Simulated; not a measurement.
input.yaml

```yaml
crystal:
  lattice:
    - [-2.6427883056, 2.1766488129, 1.9422498803]
    - [2.1766488129, -2.6427883056, 1.9422498803]
    - [4.9789472971, 4.9789472971, -2.795985215]
  atoms:
    - { symbol: Ca, position: [0.9579646699, 0.0420353301, 1.0] }
    - { symbol: Ca, position: [0.7920353301, 0.2079646699, 0.5] }
hamiltonian:
  xc: r2scan
  pseudopotentials:
    kind: paw_fr
    paw:
      Ca: "pseudopotentials/Ca.paw"
basis:
  ecutwfc: 500
  fft_grid_basis: typed
kpoints:
  mp_grid: { grid: [10, 10, 5], shift: [0, 0, 0] }
magnetization:
  noncollinear: true
  spin_orbit: true
scf:
  occupations: { method: fermi_dirac, width: 0.1 }
```

Output

```
Engine: dft, x86_64-unknown-linux-gnu
Pseudopotentials: kind: paw_fr
Pseudopotential: Ca, paw_fr, valence charge 10, recommended cutoff 500 eV (meta_gga) 
Functional definition: r2SCAN
  parameter k0 = 0.174
  parameter k1 = 0.065
  parameter a1 = 4.9479
  exchange = r2scan_x(k0 = k0, k1 = k1, a1 = a1)
  correlation = r2scan_c
non-collinear run that drives no moment, with spin-orbit: no starting moment large enough to seed its density (crystal.atoms[].spin), no starting occupations that ask for one, no magnetisation constraint and no magnetic field, so the semilocal B_xc is pinned to zero
Crystal: 2 atoms, lattice volume = 86.930 Å³
Basis set: ecut = 500 eV, 2213 PW (Γ), exchange–correlation on 120×120×240 points (64 copies of the dense FFT grid, shifted against one another)
Bands: 28, of which v1, the nominal top of the filled ones, is band 20 counted from 1 (19 counted from 0)
Symmetry: 4 space group operations + 4 with time reversal
Magnetic group: BNS 15.86 (UNI 93), of the structure as read, at distance tolerance 4.4e-5 Å
k-points: 141 of 500
Projection manifold: j_resolved (fully-relativistic pseudo-atomic orbitals)
Non-local potential: Ca, projectors of the file, l = 0: 3, l = 1: 4, l = 2: 4
PAW form: soft (Blöchl's): semilocal exchange-correlation on the pseudo side does not see the compensation charge
PAW frozen core: Ca, regenerated for the run's functional (the file was generated under x = pbe(κ = 0.804, μ = 0.2195149727645171), c = pbe(β = 0.06672455060314922))
PAW one-centre angular grid: Ca, 302 points (default); XC on 224 Gauss nodes
Initial density: superposition of atomic densities (chi_scale 0.1, normalization cell)
Initial wavefunctions: pseudopotential atomic-orbital guess
Functional: x = r2scan, c = r2scan; τ floored in thin density (d = 2e-4 eV/Å³)
iter 1 solved again at ethr=1.83e-4 eV; its pass at ethr=3.10e-3 eV (dr2=3.67e-2 eV) is discarded
SCF iter   1: F=—  HF=-3642.083665 eV  |F-HF|=—  |Δ(HF+E_count)|=         —  Δρ=8.24e-3  dr2=3.58e-2  dr2_τ=5.74e-4  dr2_m=0.00e0 (ungated)  ethr=1.83e-4  |M|=0.00e0 ∫|m|=0.00e0 μB  |m|>n=0.0e0 m-floor=0.0e0 τ_xc=0.0e0  β_m=0.30  ⟨swp⟩=1.2  Hψ=14306  notcnv=0
spin=Noncollinear: Kerker preconditioning applied to the charge; magnetization (m_x, m_y, m_z) channels mix plain (no charge-response kernel on spin).
SCF iter   2: F=—  HF=-3642.174430 eV  |F-HF|=—  |Δ(HF+E_count)|=   9.08e-2  Δρ=6.65e-3  dr2=2.69e-2  dr2_τ=6.92e-4  dr2_m=0.00e0 (ungated)  ethr=1.79e-4  |M|=0.00e0 ∫|m|=0.00e0 μB  |m|>n=0.0e0 m-floor=0.0e0 τ_xc=0.0e0  β_m=0.53  ⟨swp⟩=3.0  Hψ=3950  notcnv=0
SCF iter   3: F=—  HF=-3642.206539 eV  |F-HF|=—  |Δ(HF+E_count)|=   3.21e-2  Δρ=1.22e-3  dr2=2.27e-3  dr2_τ=6.53e-5  dr2_m=0.00e0 (ungated)  ethr=1.35e-4  |M|=0.00e0 ∫|m|=0.00e0 μB  |m|>n=0.0e0 m-floor=0.0e0 τ_xc=0.0e0  β_m=0.69  ⟨swp⟩=2.0  Hψ=2816  notcnv=0
SCF iter   4: F=—  HF=-3642.208143 eV  |F-HF|=—  |Δ(HF+E_count)|=   1.60e-3  Δρ=4.76e-4  dr2=2.40e-4  dr2_τ=1.38e-6  dr2_m=0.00e0 (ungated)  ethr=1.14e-5  |M|=0.00e0 ∫|m|=0.00e0 μB  |m|>n=0.0e0 m-floor=0.0e0 τ_xc=0.0e0  β_m=0.85  ⟨swp⟩=3.0  Hψ=3464  notcnv=0
SCF iter   5: F=—  HF=-3642.208135 eV  |F-HF|=—  |Δ(HF+E_count)|=   8.12e-6  Δρ=9.24e-5  dr2=7.65e-6  dr2_τ=4.97e-7  dr2_m=0.00e0 (ungated)  ethr=1.20e-6  |M|=0.00e0 ∫|m|=0.00e0 μB  |m|>n=0.0e0 m-floor=0.0e0 τ_xc=0.0e0  β_m=0.86  ⟨swp⟩=2.0  Hψ=2940  notcnv=0
SCF iter   6: F=—  HF=-3642.208035 eV  |F-HF|=—  |Δ(HF+E_count)|=   9.99e-5  Δρ=3.33e-5  dr2=1.57e-6  dr2_τ=2.24e-8  dr2_m=0.00e0 (ungated)  ethr=3.82e-8  |M|=0.00e0 ∫|m|=0.00e0 μB  |m|>n=0.0e0 m-floor=0.0e0 τ_xc=0.0e0  β_m=0.93  ⟨swp⟩=2.7  Hψ=3487  notcnv=0
SCF iter   7: F=-3642.208036 eV  HF=-3642.208036 eV  |F-HF|=4.57e-9  |Δ(HF+E_count)|=   1.12e-6  Δρ=3.63e-6  dr2=1.75e-8  dr2_τ=3.55e-10  dr2_m=0.00e0 (ungated)  ethr=5.00e-10  |M|=0.00e0 ∫|m|=0.00e0 μB  |m|>n=0.0e0 m-floor=0.0e0 τ_xc=0.0e0  ⟨swp⟩=1.1  Hψ=6178  notcnv=0
SCF 1 converged in 7 iterations: F = -3642.208036 eV  dr2 = 1.75e-8
SCF converged after 7 iterations
Magnetization: |M| = 0.0000 μB,  M = (+0.0000, +0.0000, +0.0000) μB
Absolute magnetization: 0.0000 μB (∫|m|)
  site 0: m = (+0.0000, +0.0000, +0.0000) μB, |m| = 0.0000 μB  (R = 1.62 Å)
  site 1: m = (+0.0000, +0.0000, +0.0000) μB, |m| = 0.0000 μB  (R = 1.62 Å)
Free energy (F): -3642.208036 eV
Harris-Foulkes:  -3642.208036 eV  (|F-HF|=4.57e-9)
Internal energy: -3642.131520 eV  (E = F + TS)
E sigma→0 (E₀):  -3642.169778 eV
Entropy (-TS):   -0.076515 eV (-38.258 meV/atom)
Fermi energy:    4.818785 eV
--- Per-component energies (eV) ---
  E_band       = -372.693840
  E_kinetic    = 549.703752
  E_local      = -1710.903580  (includes V_loc(G=0)·N_el)
  E_nonlocal   = 126.305176
  E_hartree    = 571.761272
  E_xc         = -269.521658
  E_vxc        = -382.171468  (∫ρ·V_xc dr)
  E_paw        = -1726.195982  (= ΣΔE_a)
  E_vpaw       = -122.312070  (= ΣTr[D̂ρ^β])
  E_aug_tail   = -0.000008  (compensation charges beyond the density's cutoff)
  E_vtau       = 23.160890  (kinetic-family band-sum trace: ∫τ·v_τ [+ j·A + Jᵃ·Aᵃ] dr)
  E_ewald      = -1182.839674
  E_core_change = -0.440818  (= ΣΔE_core)
  E_smearing   = -0.076515  (= −TS)
  E_closure    = -0.000000  (closes the sum)
  Σ components = -3642.208036   (vs F -3642.208036, Δ=0.00e0)
```

Launched by

```sh
dft run input.yaml --threads 1 --pin off --max-ram 3584MiB --backend cpu --events-out ev --progress --plain --runs-dir out
```

On 1 thread of Intel(R) Xeon(R) Platinum 8259CL CPU @ 2.50GHz (Skylake/Cascade Lake) (shared host) this took about 110 s of wall time and 110 s of CPU time.
